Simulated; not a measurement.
# LiBr: all-electron results

```yaml
crystal:
  lattice:
    - [4.19198, 0.00000, 0.00000]
    - [-2.09599, 3.63036, 0.00000]
    - [0.00000, 0.00000, 6.74397]
  atoms:
    - { symbol: Li, position: [0.33333, 0.66667, 0.99825] }
    - { symbol: Li, position: [0.66667, 0.33333, 0.49825] }
    - { symbol: Br, position: [0.33333, 0.66667, 0.37775] }
    - { symbol: Br, position: [0.66667, 0.33333, 0.87775] }
```

Atoms are numbered in the order listed.

The structure comes from a relaxation in the same program, started in the wurtzite type, and has space group P6_3mc. Whether it is a known phase or the ground state wasn't checked.

All numbers are computed: DFT, PBE, all-electron LAPW, scalar-relativistic; DFT, PBE, PAW with the program's default frozen-core files, scalar-relativistic; DFT, PBE, all-electron PAW with datasets made for the crystal, scalar-relativistic.

For LAPW: a Γ-centred 10×10×5 k mesh, Fermi–Dirac smearing of 0.05 eV, basis error target 0.5 meV/atom, no spin polarisation. PAW takes a cutoff of 420 eV at this cell. The crystal-made all-electron datasets (AE datasets) take a cutoff of 160 eV at this cell. The runs share mesh, smearing and spin set-up. Values come from LAPW unless marked.

- Band gap: 4.91 eV, direct at Γ
- Löwdin charges (with 0.12 e of the cell spilling out of the atomic basis, so their sizes and signs hang on that basis): Li1 0.66, Br3 -0.61 e
- Bader charges (from the PAW run): Li1 +0.89, Br3 -0.89 e
- Field gradients Vzz (crystal-made datasets): Li1 0.00 (η = 0.00), Br3 -0.14 (η = 0.00) in 10²¹ V/m²
- Volume per atom: 25.66 Å³
- Pressure at this cell: 0.00 GPa

Timing: 3 timed runs behind this (inputs of 4 atoms) took 19 to 69 s of wall time each, on one thread (processor not recorded). The program was a development build.
